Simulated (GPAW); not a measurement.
A run of GPAW 26.7.0 is set up as follows.

Contents of run.py:

```python
from ase.dft.bandgap import bandgap
from ase.io import read, write
from ase.units import GPa
from gpaw import GPAW, PW, setup_paths

setup_paths.insert(0, '.')

atoms = read('POSCAR')

calc = GPAW(mode=PW(800),
            xc='GGA_X_PW91+GGA_C_PW91',
            kpts={'size': (6, 6, 3), 'gamma': True},
            occupations={'name': 'fermi-dirac', 'width': 0.05},
            nbands=33,
            convergence={'density': 1e-05, 'energy': 1e-05},
            maxiter=150,
            txt='gpaw.txt')
atoms.calc = calc
energy = atoms.get_potential_energy()
forces = atoms.get_forces()
stress = atoms.get_stress()
calc.write('gs.gpw')
write('result.traj', atoms)
print(f'Energy: {energy:.6f} eV')
print('Forces (eV/A):')
print(forces.round(4))
print('Stress (GPa):', (stress / GPa).round(3))
print('Fermi level:', round(calc.get_fermi_level(), 4), 'eV')
print(f'Gap: {bandgap(calc)[0]:.4f} eV, direct: {bandgap(calc, direct=True)[0]:.4f} eV')

path = atoms.cell.bandpath('GMKGALHA,LM,KH', npoints=80, eps=1e-4)
bs_calc = calc.fixed_density(kpts=path, symmetry='off', nbands=48,
                             convergence={'bands': 'CBM+6.0', 'eigenstates': 1e-6}, txt='bands.txt')
bs = bs_calc.band_structure()
bs.write('bs.json')
print(f'Gap on the path: {bandgap(bs_calc)[0]:.4f} eV')
```

Contents of POSCAR:

```
CuO
1.0
    3.2880244267      0.0000000000      0.0000000000
   -1.6440122134      2.8475126818      0.0000000000
    0.0000000000      0.0000000000      5.3850248600
Cu O
2 2
Direct
    0.6666666667      0.3333333333      0.0000000000
    0.3333333333      0.6666666667      0.5000000000
    0.6666666667      0.3333333333      0.6252000000
    0.3333333333      0.6666666667      0.1252000000
```

Potentials or basis: PAW data sets generated in the run's folder for this functional, pw.

Launch:

```bash
$ gpaw-setup -f GGA_X_PW91+GGA_C_PW91 Cu O
$ OMP_NUM_THREADS=1 python run.py
```

Q: What does it give for the band gap along the path?

A: None (metal or under the smearing width).

Q: Predict the pressure.

A: -8.6 GPa.

Q: Estimate the largest force.

A: 0.043 eV/Å.

Forces on the atoms (eV/Å):
```
Cu   0.000  0.000 -0.043
Cu   0.000  0.000 -0.043
O    0.000  0.000  0.043
O    0.000  0.000  0.043
```

Caveat: the k mesh is coarse (spacing up to 0.39 Å⁻¹), so the values aren't converged; with this Cu data set, volumes or pressures lay over 1.5 % or 2 GPa off other programs in two to four cells of ten; the run has no spin polarisation; semilocal functionals often make such compounds metallic where correlation or magnetic order opens a gap, which also shifts bond lengths.

Time and hardware: a run of the PW91 band structure behind this (4 atoms in its input) took 2.3 min of wall time on one thread of Arm Neoverse V1. The host was shared, so the time is rough.
